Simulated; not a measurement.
AlGa$_{2}$Sb$_{3}$ (P3m1)

These are results of DFT PBE, scalar-relativistic, plane waves, PAW, not measurements.

Settings: cutoff 420 eV, Γ-centred mesh 12×12×2 on the computed 12-atom cell, Gaussian smearing of 0.10 eV; no spin polarisation.

The structure is relaxed at this level of theory with its symmetry kept, and needn't be the ground state of this composition.

```
Al Ga Sb
1.0
     4.38285    0.00000    0.00000
    -2.19142    3.79566    0.00000
     0.00000    0.00000   21.66410
Al Ga Sb
2 4 6
Direct
  0.00000 0.00000 0.16662
  0.00000 0.00000 0.83319
  0.00000 0.00000 0.50019
  0.66667 0.33333 0.00034
  0.66667 0.33333 0.33378
  0.66667 0.33333 0.66674
  0.00000 0.00000 0.29165
  0.00000 0.00000 0.62486
  0.00000 0.00000 0.95821
  0.66667 0.33333 0.12488
  0.66667 0.33333 0.45835
  0.66667 0.33333 0.79140
```

| Item | Value |
| --- | --- |
| Space group | P3m1 (No. 156) |
| Volume per atom | 30.03 Å³ |
| Formation energy from the elements' standard states (uncorrected) | -0.156 eV/atom |
| Kohn–Sham band gap | zero, with almost no states at the Fermi level |
| Density of states at the Fermi level | 0.0 states/eV per cell |
| Orbital (Löwdin) character within 0.5 eV of the Fermi level | Sb 5p 74 %, Ga 4p 17 % |

Spin-orbit coupling is left out, which matters for the bands of heavy elements.

The cell was found from a structure generator's guess, not taken from experiment. Löwdin shares on free-atom orbitals overweight diffuse shells.

Wall-clock times with 12 atoms in the input, where recorded: PBE cell relaxation, 70 s; PBE single point, 2.7 min. They ran on 4 threads of Intel Xeon Platinum 8259CL (Skylake/Cascade Lake). Launch command: `dft run input.yaml --threads 4 --pin off --max-ram 8192MiB --backend cpu --events-out ev --progress --plain --runs-dir out`. Each time covers all that its run computed. The hosts were shared, so the times are rough. The program was a development build.
